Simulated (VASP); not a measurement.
# PbSe, relaxation of the cell: which settings are enough?

PbSe, P1 (no. 1), 2 atoms in the cell. PBE, relaxation of the cell; PAW potentials Pb_d, Se (PBE set). VASP 6.6.1.

Wanted: cell lengths a, b, c within 0.2 %; volume within 0.4 %.

Cell lengths a, b, c: deviations are given in % of the longest one.

The series start from Relaxations run in a row: 2; Cutoff ENCUT (eV): 350; Force threshold EDIFFG (eV/Å): -0.01; Relaxation method: conjugate gradient, POTIM 0.5; Precision mode: Accurate. Each series keeps the choices made before it, and each single choice may use up half of a tolerance. Times cover all steps of a run.

## Relaxations run in a row

| Relaxations run in a row | Cell lengths a, b, c, largest deviation against the largest value | Volume (Å³/atom) | Time (s) |
|---|---|---|---|
| 1 | 0.09 % | 29.91 | 131 |
| 2 | 0 % | 29.85 | 163 |
| 3 (reference) | 0 % | 29.85 | 199 |

Chosen: 1, the loosest value from which every tighter one stays within half of the tolerance.

## Cutoff ENCUT (eV)

| Cutoff ENCUT (eV) | Cell lengths a, b, c, largest deviation against the largest value | Volume (Å³/atom) | Time (s) |
|---|---|---|---|
| 200 | 2.9 % | 27.63 | 110 |
| 250 | 0.03 % | 30.02 | 66 |
| 300 | 0.26 % | 29.81 | 122 |
| 350 | 0.17 % | 29.91 | 131 |
| 400 | 0.011 % | 30.04 | 157 |
| 450 | 0.019 % | 30.06 | 151 |
| 500 (reference) | 0 % | 30.04 | 155 |

Chosen: 400.

## Force threshold EDIFFG (eV/Å)

| Force threshold EDIFFG (eV/Å) | Cell lengths a, b, c, largest deviation against the largest value | Volume (Å³/atom) | Time (s) |
|---|---|---|---|
| -0.05 | 0.44 % | 30.01 | 103 |
| -0.02 | 0.27 % | 30.02 | 120 |
| -0.01 | 0.061 % | 30.04 | 157 |
| -0.005 | 0.021 % | 30.04 | 166 |
| -0.002 (reference) | 0 % | 30.03 | 314 |

Chosen: -0.01.

## Relaxation method

| Relaxation method | Cell lengths a, b, c, largest deviation against the largest value | Volume (Å³/atom) |
|---|---|---|
| conjugate gradient, POTIM 0.5 | 0 % | 30.04 |
| conjugate gradient, POTIM 0.2 | 0.05 % | 30.05 |
| conjugate gradient, POTIM 1.0 | 0.049 % | 30.05 |
| quasi-Newton, POTIM 0.5 | 0.034 % | 30.04 |
| quasi-Newton, POTIM 0.5, at least 5 electronic steps | 0.034 % | 30.04 |
| velocity quench, POTIM 0.1 | 0.078 % | 30.05 |

Chosen: conjugate gradient, POTIM 0.5.

## Precision mode

| Precision mode | Cell lengths a, b, c, largest deviation against the largest value | Volume (Å³/atom) | Time (s) |
|---|---|---|---|
| Accurate | 0 % | 30.04 | 157 |
| Normal | 0.00068 % | 30.04 | 79 |
| High | 0.0018 % | 30.04 | 144 |

Chosen: Normal, the fastest of those that stay within half of the tolerance.

## All choices together

| Input | Cell lengths a, b, c, largest deviation against the largest value | Volume (Å³/atom) | Time (s) |
|---|---|---|---|
| the program's own cutoff and thresholds (naive) | 0.64 % | 29.53 | 48 |
| chosen settings | 0.071 % | 30.04 | 79 |
| reference settings throughout | 0 % | 30.02 | 490 |

The tolerance is met.

Values of the reference run: Cell lengths a, b, c: 4.395, 4.395, 4.395 Å.

## The input

INCAR.step1:
```
PREC = Normal
ENCUT = 400
EDIFF = 1E-7
ISMEAR = 0
SIGMA = 0.05
LREAL = F
LASPH = T
NELM = 100
ALGO = Normal
LWAVE = F
LCHARG = F
IBRION = 2
NSW = 80
ISIF = 3
EDIFFG = -0.01
POTIM = 0.5
ISYM = 0
KPAR = 4
```

INCAR.step2, as INCAR.step1 but for:
```
- IBRION = 2
- NSW = 80
- ISIF = 3
- EDIFFG = -0.01
- POTIM = 0.5
+ NSW = 0
+ ISIF = 2
```

KPOINTS:
```
k-points
0
Gamma
  6 6 6
```

POSCAR.step1:
```
PbSe
1.0
   -0.0128830000      3.1738210000      3.1535690000
    3.1297530000      0.0102220000      3.1304640000
    3.1246030000      3.1455660000      0.0153720000
Pb Se
1 1
Direct
   -0.0052300000      0.0045740000      0.0047560000
    0.5052300000      0.4954260000      0.4952440000
```

POSCAR.step2:
```
PbSe
1.0
   -0.0021587861      3.1090907096      3.1106758682
    3.1110542241      0.0013366057      3.1071633502
    3.1102562106      3.1049088240      0.0021677694
Pb Se
1 1
Direct
    0.9947715173      0.0045525179      0.0046909693
    0.5052284827      0.4954474821      0.4953090307
```

Commands (each step's output is kept before the next begins):
```
cat potpaw_PBE.64/Pb_d/POTCAR potpaw_PBE.64/Se/POTCAR > POTCAR
cp INCAR.step1 INCAR
cp POSCAR.step1 POSCAR
mpirun -np 4 vasp_std > vasp.out
# POSCAR: the CONTCAR of the step before
cp INCAR.step2 INCAR
cp POSCAR.step2 POSCAR
mpirun -np 4 vasp_std > vasp.out
```

Limits: the start was distorted on purpose (volume up by 6 %, random strain, atoms moved at random), so the space group given is the start's and not the crystal's.

The chosen input took VASP 6.6.1 79 s on 4 cores (Intel Xeon Platinum 8375C @ 2.90GHz (Ice Lake)), a shared host.

## An input that fails: cell relaxed at a low cutoff (with PREC = Low)

It runs to its end, but against the unchanged starting input it is off by 4.4 % in the cell lengths a, b, c, 12 % in the volume.

Changes against the starting input:
```
(all steps)
- PREC = Accurate
- ENCUT = 350
+ PREC = Low
+ ENCUT = 200
(POSCAR.step3)
-   -0.0020293994      3.1034323330      3.1035513039
-    3.1037458344      0.0012121779      3.1002939975
-    3.1030184316      3.0995702638      0.0019709767
+   -0.0042832895      2.9834066629      2.9822693633
+    2.9664245678      0.0119267894      2.9659871115
+    2.9635146702      2.9643346750      0.0148816668
-    0.9948474684      0.0044891623      0.0046221338
-    0.5051525316      0.4955108377      0.4953778662
+    0.9993364299      0.0007785188      0.0005664468
+    0.5006635701      0.4992214812      0.4994335532
```
